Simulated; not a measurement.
## Calculated with an electronic-structure code: LaS, relaxation

The input file (plane waves):

```yaml
crystal:
  lattice:
    - [0.0, 2.844997, 2.844997]
    - [2.844997, 0.0, 2.844997]
    - [2.844997, 2.844997, 0.0]
  atoms:
    - { symbol: S, position: [0.0, 0.0, 0.0] }
    - { symbol: La, position: [0.5, 0.5, 0.5] }
  symmetry: { tolerance: 0.0003 }
kpoints:
  mp_grid: { grid: [6, 6, 6], shift: [0, 0, 0] }
magnetization:
  spin_polarized: false
scf:
  occupations: { method: fermi_dirac }
  convergence: { dr2_threshold: 1.0e-11 }
hamiltonian:
  pseudopotentials: { kind: paw }
  xc: pbe
basis:
  ecutwfc: 420
output:
  forces: true
  stress: true
  eigenvalues: true
  write_density: true
  write_potential: true
  elf: true
  volumetric_format: npy
relax:
  max_steps: 40
  cell: {}
```

The command:

```bash
dft run input.yaml --threads 1 --pin off --max-ram 2560MiB --backend cpu --events-out ev --progress --plain --runs-dir out
```

Origin of the cell: a known structure type with other elements, at an estimated volume, so it need not be a known compound.

The smearing width isn't typed, so it takes its default of 0.1 eV.

Output (shortened):

```
Pseudopotentials: kind: paw
Pseudopotential: S, paw, valence charge 6, recommended cutoff 420 eV (normal), S.paw
Pseudopotential: La, paw, valence charge 11, recommended cutoff 420 eV (normal), La.paw
Functional definition: PBE
  exchange = pbe_x(kappa = kappa, mu = beta*pi^2/3)
  correlation = pbe_c(beta = beta)
Crystal: 2 atoms, lattice volume = 46.055 Å³
Basis set: ecut = 420 eV, 893 PW (Γ), exchange–correlation on 54×54×54 points (8 copies of the dense FFT grid, shifted against one another)
Bands: 13, of which v1, the nominal top of the filled ones, is band 9 counted from 1 (8 counted from 0)
Symmetry: 48 space group operations
Space group: Fm-3m (ITA 225), of the structure as read, at distance tolerance 1.1e-3 Å
k-points: 16 of 216
[… 4 lines left out …]
Initial density: superposition of atomic densities (neutral atoms: chi_scale 0, normalization atom), corrected by the library's trained network
Functional: x = pbe(κ = 0.804, μ = 0.219515), c = pbe(β = 0.066725)
SCF iter   1: F=—  HF=-7156.403861 eV  Δρ=1.10e-3  dr2=2.04e-4
SCF iter   2: F=—  HF=-7156.402749 eV  Δρ=6.06e-4  dr2=6.19e-5
SCF iter   3: F=—  HF=-7156.402796 eV  Δρ=2.97e-4  dr2=1.47e-5
SCF iter   4: F=—  HF=-7156.402837 eV  Δρ=4.51e-5  dr2=1.08e-6
SCF iter   5: F=—  HF=-7156.402835 eV  Δρ=1.61e-5  dr2=3.81e-8
SCF iter   6: F=—  HF=-7156.402835 eV  Δρ=1.88e-6  dr2=1.63e-9
SCF iter   7: F=—  HF=-7156.402835 eV  Δρ=5.94e-7  dr2=4.64e-11
SCF iter   8: F=-7156.402835 eV  HF=-7156.402835 eV  Δρ=2.40e-7  dr2=6.85e-12
relax step   1: F+E_penalty+E_count = -7156.402835 eV  Δ(F+E_penalty+E_count) = +0.000e0 eV  max|allowed force component| = 0.0 eV/Å  Δτ_max = 0.0000 Å  P = +9.958 GPa  Ω = 46.055 Å³  (8 SCF iters, accepted)
relax step   2: F+E_penalty+E_count = -7156.515302 eV  Δ(F+E_penalty+E_count) = -1.125e-1 eV  max|allowed force component| = 0.0 eV/Å  Δτ_max = 0.0000 Å  P = -3.185 GPa  Ω = 53.124 Å³  energy […]
relax step   3: F+E_penalty+E_count = -7156.538208 eV  Δ(F+E_penalty+E_count) = -2.291e-2 eV  max|allowed force component| = 0.0 eV/Å  Δτ_max = 0.0000 Å  P = -0.568 GPa  Ω = 51.219 Å³  energy […]
relax step   4: F+E_penalty+E_count = -7156.538871 eV  Δ(F+E_penalty+E_count) = -6.627e-4 eV  max|allowed force component| = 0.0 eV/Å  Δτ_max = 0.0000 Å  P = -0.032 GPa  Ω = 50.873 Å³  energy […]
relax step   5: F+E_penalty+E_count = -7156.539106 eV  Δ(F+E_penalty+E_count) = -2.346e-4 eV  max|allowed force component| = 0.0 eV/Å  Δτ_max = 0.0000 Å  P = -0.024 GPa  Ω = 50.873 Å³  stress off target by 2.41e-2 GPa […]
SCF 5 converged in 5 iterations: F = -7156.539106 eV  dr2 = 4.66e-12
basis re-selected at this cell: Δ(F+E_penalty+E_count) = -2.346e-4 eV, ΔP = +0.008 GPa vs the last step (what re-selecting the basis moved, of the pressure what is left beyond the Pulay corre […]
SCF converged after 5 iterations
Free energy (F): -7156.539106 eV
Harris-Foulkes:  -7156.539106 eV  (|F-HF|=5.46e-12)
Internal energy: -7156.513853 eV  (E = F + TS)
E sigma→0 (E₀):  -7156.526479 eV
Entropy (-TS):   -0.025253 eV (-12.627 meV/atom)
Fermi energy:    11.635105 eV
--- Per-component energies (eV) ---
  E_band       = -24.039115
  E_kinetic    = 300.551514
  E_local      = -395.578351  (includes V_loc(G=0)·N_el)
  E_nonlocal   = 124.726968
  E_hartree    = 126.196065
  E_xc         = -237.620275
  E_vxc        = -236.639595  (∫ρ·V_xc dr)
  E_paw        = -6017.602821  (= ΣΔE_a)
  E_vpaw       = -69.491781  (= ΣTr[D̂ρ^β])
  E_aug_tail   = 0.000001  (compensation charges beyond the density's cutoff)
  E_ewald      = -1057.186952
  E_smearing   = -0.025253  (= −TS)
  Σ components = -7156.539106   (vs F -7156.539106, Δ=0.00e0)
--- Forces (eV/Å), atoms counted from 1 ---
  atom   1  S     -0.000000     0.000000    -0.000000
  atom   2  La     0.000000     0.000000     0.000000
  max |Σ_I F_I| component: 0.0 eV/Å
--- Stress (GPa, compression-positive) ---
       -0.024135      -0.000000      -0.000000
       -0.000000      -0.024135      -0.000000
       -0.000000      -0.000000      -0.024135
  P = ⅓ Tr σ = -0.0241 GPa (-0.241 kbar)
--- Relaxed structure (4 steps of the walk, 4 accepted, 1 SCFs on fresh bases) ---
  F+E_penalty+E_count = -7156.539106 eV   max|allowed force component| = 0.0 eV/Å   (the final SCF, on the basis selected at the relaxed cell)
  cell:  # Å, volume = 50.8734 Å³
    - [0.0, 2.940945, 2.940945]
    - [2.940945, 0.0, 2.940945]
    - [2.940945, 2.940945, 0.0]
  atoms:
    - { symbol: S, position: [0.0, 0.0, 0.0] }
    - { symbol: La, position: [0.5, 0.5, 0.5] }
```

Caveats: no moments, though an odd count or open d shells may carry them; no spin-orbit coupling, though heavy elements are present; the k mesh is coarse if the cell is a metal; the relaxation held the start's symmetry, so the end may be a saddle point.

The run took 4.3 s on 1 thread of Intel(R) Xeon(R) Platinum 8375C CPU @ 2.90GHz (Ice Lake) (shared host), peak memory 0.39 GiB, from the program's own first density.
